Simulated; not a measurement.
Runs of the program on CuO. Symmetry: P-6m2, No. 187, hexagonal system. Conventional cell: a = 2.836 Å, b = 2.836 Å, c = 2.768 Å, α = 90.00°, β = 90.00°, γ = 120.00°. Cu (site symmetry -6m2) has 6 O at 2.14 Å as nearest neighbours. O (site symmetry -6m2) is surrounded by 6 Cu at 2.14 Å. Measurements of this composition are mostly on another form, of space group No. 15.

```tsv
task	level	potentials or basis	cell	k mesh	cutoff (eV)	smearing	phonons	basis error allowed	mesh quality	gap on the mesh (eV)	pressure (GPa)	relaxed volume (Å³/atom)
relaxation of cell and atoms	LDA	all-electron LAPW, scalar-relativistic	relaxed	9 × 9 × 8	-	fermi-dirac 0.05 eV	-	0.002 eV/atom	coarse	-	0.0	(a)
single point	PBE	all-electron LAPW, scalar-relativistic	as given	7 × 7 × 6	331	fermi-dirac 0.03 eV	-	0.002 eV/atom	coarse	none	-0.6	-
phonons	PBEsol	all-electron PAW datasets made for the crystal	as given	11 × 11 × 10	450	fermi-dirac 0.05 eV	method dfpt	-	not flagged	none	-	-
relaxation of cell and atoms	PBE	all-electron LAPW, scalar-relativistic	relaxed	9 × 9 × 8	-	fermi-dirac 0.05 eV	-	0.002 eV/atom	coarse	-	0.0	9.68
phonons	PBE	all-electron LAPW, scalar-relativistic	as given	11 × 11 × 10	354	fermi-dirac 0.05 eV	-	0.002 eV/atom	not flagged	none	-	-
relaxation of cell and atoms	PBEsol	all-electron LAPW, scalar-relativistic	relaxed	9 × 9 × 8	-	fermi-dirac 0.05 eV	-	0.002 eV/atom	coarse	-	0.0	9.19
single point	PBE	all-electron LAPW, scalar-relativistic	as given	11 × 11 × 10	358	fermi-dirac 0.05 eV	-	0.001 eV/atom	not flagged	none	-0.5	-
density of states	PBE	all-electron PAW datasets made for the crystal	as given	11 × 11 × 10	400	fermi-dirac 0.05 eV	-	-	not flagged	none	-0.5	-
```

Alike in all rows: no spin polarisation.

**Question.** Estimate the missing entries.

**Answer.** (a) 8.86.

Caveats: some runs use coarse meshes; the run has no spin polarisation; an odd number of electrons without spin polarisation forces a metal (some runs); a magnetic or distorted state may lie lower (some runs); semilocal functionals often make such compounds metallic where correlation or magnetic order opens a gap, which also shifts bond lengths (some runs); the k mesh is thin for a metal, which can move the energy by tens of meV per atom (some runs); a metal's response needs a denser mesh (some runs); some modes are imaginary (some runs).

A k mesh can miss the band edges.

A gap of «none» marks a metal or a gap under the smearing width.

Not every run made on this cell is shown here.

Run times: 8 timed runs behind this took 20 s to 18 min of wall time each (median 44 s), on one thread of various AMD EPYC, Arm Neoverse and Intel Xeon processors. Of these: PBE single point (2 runs, 2 atoms), 20 to 28 s each; PBE cell relaxation (2 atoms), 41 s; PBEsol cell relaxation (2 atoms), 47 s; LDA cell relaxation (2 atoms), 49 s; PBE phonon run, 6.3 min; PBEsol phonon run, 18 min. Launch command: `dft run input.yaml --threads 1 --pin off --max-ram 3072MiB --backend cpu --events-out ev --progress --plain --runs-dir out`. Each time covers all that its run computed. The hosts were shared with other jobs. The program was a development build.
